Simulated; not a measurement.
A 12-atom cell of Mg3CdF8 built on the fluorite structure (relaxed group Cmmm): a relaxation of cell and atoms in a plane-wave code (PBEsol). It starts from the PBE minimum.

```yaml
crystal:
  lattice:
    - [3.6176671973, -5.1591937789, 0.0]
    - [3.6176671973, 5.1591937789, 0.0]
    - [0.0, 0.0, 3.6227029393]
  atoms:
    - { symbol: Mg, position: [0.0, 0.5, 0.0] }
    - { symbol: F, position: [0.3914787481, 0.1329497802, 0.5] }
    - { symbol: F, position: [0.1329497802, 0.3914787481, 0.5] }
    - { symbol: Mg, position: [0.5, 0.5, 0.5] }
    - { symbol: F, position: [0.8601745226, 0.1398254774, 0.0] }
    - { symbol: F, position: [0.6205042845, 0.3794957155, 0.0] }
    - { symbol: Cd, position: [0.0, 0.0, 0.5] }
    - { symbol: F, position: [0.3794957155, 0.6205042845, 0.0] }
    - { symbol: F, position: [0.1398254774, 0.8601745226, 0.0] }
    - { symbol: Mg, position: [0.5, 0.0, 0.0] }
    - { symbol: F, position: [0.8670502198, 0.6085212519, 0.5] }
    - { symbol: F, position: [0.6085212519, 0.8670502198, 0.5] }
kpoints:
  mp_grid: { grid: [4, 4, 6] }
hamiltonian:
  xc: pbesol
scf:
  occupations: { method: fermi_dirac, width: 0.02 }
relax:
  f_tol: 0.005
  cell: {}
```

The trajectory has 7 recorded frames, each with fractional positions and then forces in eV/Å along x, y and z. Some frames, the last among them, repeat a geometry solved again on a basis re-selected at its cell; pressure is positive in compression.

Step 1: energy 0.0 meV/atom from step 1, largest force component 0.098 eV/Å, pressure -4.21 GPa; a = 6.301 Å, b = 6.301 Å, c = 3.623 Å, α = 90.00°, β = 90.00°, γ = 109.92°
```
Mg 0.0000 0.5000 0.0000     0.000   0.000   0.000
F  0.3915 0.1329 0.5000    -0.069   0.043   0.000
F  0.1329 0.3915 0.5000    -0.069  -0.043   0.000
Mg 0.5000 0.5000 0.5000     0.000   0.000   0.000
F  0.8602 0.1398 0.0000     0.000  -0.098   0.000
F  0.6205 0.3795 0.0000     0.000  -0.008   0.000
Cd 0.0000 0.0000 0.5000     0.000   0.000   0.000
F  0.3795 0.6205 0.0000     0.000   0.008   0.000
F  0.1398 0.8602 0.0000     0.000   0.098   0.000
Mg 0.5000 0.0000 0.0000     0.000   0.000   0.000
F  0.8671 0.6085 0.5000     0.069   0.043   0.000
F  0.6085 0.8671 0.5000     0.069  -0.043   0.000
```

Step 2: energy -6.2 meV/atom from step 1, largest force component 0.070 eV/Å, pressure -1.55 GPa; a = 6.249 Å, b = 6.249 Å, c = 3.597 Å, α = 90.00°, β = 90.00°, γ = 109.89°
```
Mg 0.0000 0.5000 0.0000     0.000   0.000   0.000
F  0.3896 0.1321 0.5000     0.059  -0.048   0.000
F  0.1321 0.3896 0.5000     0.059   0.048   0.000
Mg 0.5000 0.5000 0.5000     0.000   0.000   0.000
F  0.8616 0.1384 0.0000     0.000   0.070   0.000
F  0.6207 0.3793 0.0000     0.000  -0.034   0.000
Cd 0.0000 0.0000 0.5000     0.000   0.000   0.000
F  0.3793 0.6207 0.0000     0.000   0.034   0.000
F  0.1384 0.8616 0.0000     0.000  -0.070   0.000
Mg 0.5000 0.0000 0.0000     0.000   0.000   0.000
F  0.8679 0.6104 0.5000    -0.059  -0.048   0.000
F  0.6104 0.8679 0.5000    -0.059   0.048   0.000
```

Q: How does the relaxation go on, and where does it end?

A:
Step 3: energy -7.9 meV/atom from step 1, largest force component 0.034 eV/Å, pressure +0.04 GPa; a = 6.220 Å, b = 6.220 Å, c = 3.577 Å, α = 90.00°, β = 90.00°, γ = 109.90°
```
Mg 0.0000 0.5000 0.0000     0.000   0.000   0.000
F  0.3910 0.1325 0.5000     0.013   0.009   0.000
F  0.1325 0.3910 0.5000     0.013  -0.009   0.000
Mg 0.5000 0.5000 0.5000     0.000   0.000   0.000
F  0.8609 0.1391 0.0000     0.000   0.000   0.000
F  0.6212 0.3788 0.0000     0.000   0.034   0.000
Cd 0.0000 0.0000 0.5000     0.000   0.000   0.000
F  0.3788 0.6212 0.0000     0.000  -0.034   0.000
F  0.1391 0.8609 0.0000     0.000   0.000   0.000
Mg 0.5000 0.0000 0.0000     0.000   0.000   0.000
F  0.8675 0.6090 0.5000    -0.013   0.009   0.000
F  0.6090 0.8675 0.5000    -0.013  -0.009   0.000
```

Step 4: energy -7.9 meV/atom from step 1, largest force component 0.004 eV/Å, pressure +0.01 GPa; a = 6.221 Å, b = 6.221 Å, c = 3.577 Å, α = 90.00°, β = 90.00°, γ = 109.89°
```
Mg 0.0000 0.5000 0.0000     0.000   0.000   0.000
F  0.3911 0.1328 0.5000    -0.001  -0.002   0.000
F  0.1328 0.3911 0.5000    -0.001   0.002   0.000
Mg 0.5000 0.5000 0.5000     0.000   0.000   0.000
F  0.8609 0.1391 0.0000     0.000   0.004   0.000
F  0.6209 0.3791 0.0000     0.000   0.001   0.000
Cd 0.0000 0.0000 0.5000     0.000   0.000   0.000
F  0.3791 0.6209 0.0000     0.000  -0.001   0.000
F  0.1391 0.8609 0.0000     0.000  -0.004   0.000
Mg 0.5000 0.0000 0.0000     0.000   0.000   0.000
F  0.8672 0.6089 0.5000     0.001  -0.002   0.000
F  0.6089 0.8672 0.5000     0.001   0.002   0.000
```

Step 5: energy -6.2 meV/atom from step 1, largest force component 0.005 eV/Å, pressure -0.33 GPa; a = 6.221 Å, b = 6.221 Å, c = 3.577 Å, α = 90.00°, β = 90.00°, γ = 109.89°
```
Mg 0.0000 0.5000 0.0000     0.000   0.000   0.000
F  0.3911 0.1328 0.5000     0.000  -0.003   0.000
F  0.1328 0.3911 0.5000     0.000   0.003   0.000
Mg 0.5000 0.5000 0.5000     0.000   0.000   0.000
F  0.8609 0.1391 0.0000     0.000   0.005   0.000
F  0.6209 0.3791 0.0000     0.000   0.001   0.000
Cd 0.0000 0.0000 0.5000     0.000   0.000   0.000
F  0.3791 0.6209 0.0000     0.000  -0.001   0.000
F  0.1391 0.8609 0.0000     0.000  -0.005   0.000
Mg 0.5000 0.0000 0.0000     0.000   0.000   0.000
F  0.8672 0.6089 0.5000     0.000  -0.003   0.000
F  0.6089 0.8672 0.5000     0.000   0.003   0.000
```

Step 6: energy -6.4 meV/atom from step 1, largest force component 0.001 eV/Å, pressure -0.01 GPa; a = 6.215 Å, b = 6.215 Å, c = 3.574 Å, α = 90.00°, β = 90.00°, γ = 109.89°
```
Mg 0.0000 0.5000 0.0000     0.000   0.000   0.000
F  0.3911 0.1328 0.5000    -0.001   0.000   0.000
F  0.1328 0.3911 0.5000    -0.001   0.000   0.000
Mg 0.5000 0.5000 0.5000     0.000   0.000   0.000
F  0.8608 0.1392 0.0000     0.000   0.001   0.000
F  0.6208 0.3792 0.0000     0.000   0.001   0.000
Cd 0.0000 0.0000 0.5000     0.000   0.000   0.000
F  0.3792 0.6208 0.0000     0.000  -0.001   0.000
F  0.1392 0.8608 0.0000     0.000  -0.001   0.000
Mg 0.5000 0.0000 0.0000     0.000   0.000   0.000
F  0.8672 0.6089 0.5000     0.001   0.000   0.000
F  0.6089 0.8672 0.5000     0.001   0.000   0.000
```

Step 7: energy -6.3 meV/atom from step 1, largest force component 0.001 eV/Å, pressure -0.03 GPa; a = 6.215 Å, b = 6.215 Å, c = 3.574 Å, α = 90.00°, β = 90.00°, γ = 109.89°
```
Mg 0.0000 0.5000 0.0000     0.000   0.000   0.000
F  0.3911 0.1328 0.5000    -0.001   0.000   0.000
F  0.1328 0.3911 0.5000    -0.001   0.000   0.000
Mg 0.5000 0.5000 0.5000     0.000   0.000   0.000
F  0.8608 0.1392 0.0000     0.000   0.001   0.000
F  0.6208 0.3792 0.0000     0.000   0.001   0.000
Cd 0.0000 0.0000 0.5000     0.000   0.000   0.000
F  0.3792 0.6208 0.0000     0.000  -0.001   0.000
F  0.1392 0.8608 0.0000     0.000  -0.001   0.000
Mg 0.5000 0.0000 0.0000     0.000   0.000   0.000
F  0.8672 0.6089 0.5000     0.001   0.000   0.000
F  0.6089 0.8672 0.5000     0.001   0.000   0.000
```

In 5 steps the volume changed by -4.0 %; between the first SCF and the last, each on a basis chosen for its cell, the energy fell by 6.3 meV an atom. Final cell: it is orthorhombic, Cmmm (No. 65); conventional cell a = 7.140 Å, b = 10.176 Å, c = 3.574 Å, 10.82 Å³ an atom. Mg has 8 F at 2.11–2.22 Å; F has 3 Mg at 2.15–2.17 Å and 1 Cd at 2.29 Å; Mg has 8 F at 2.15–2.17 Å; F has 2 Mg at 2.11 Å and 2 Cd at 2.28 Å; F has 4 Mg at 2.17–2.22 Å; Cd has 8 F at 2.28–2.29 Å.

It took 8 s on 1 × NVIDIA H100 80GB HBM3 with 2 threads of AMD EPYC 7R13 Processor (Zen 3), with other jobs on the host; peak host memory 1.3 GiB.

Note: simulated data, non-magnetic, for a generated structure that need not be the stable one.
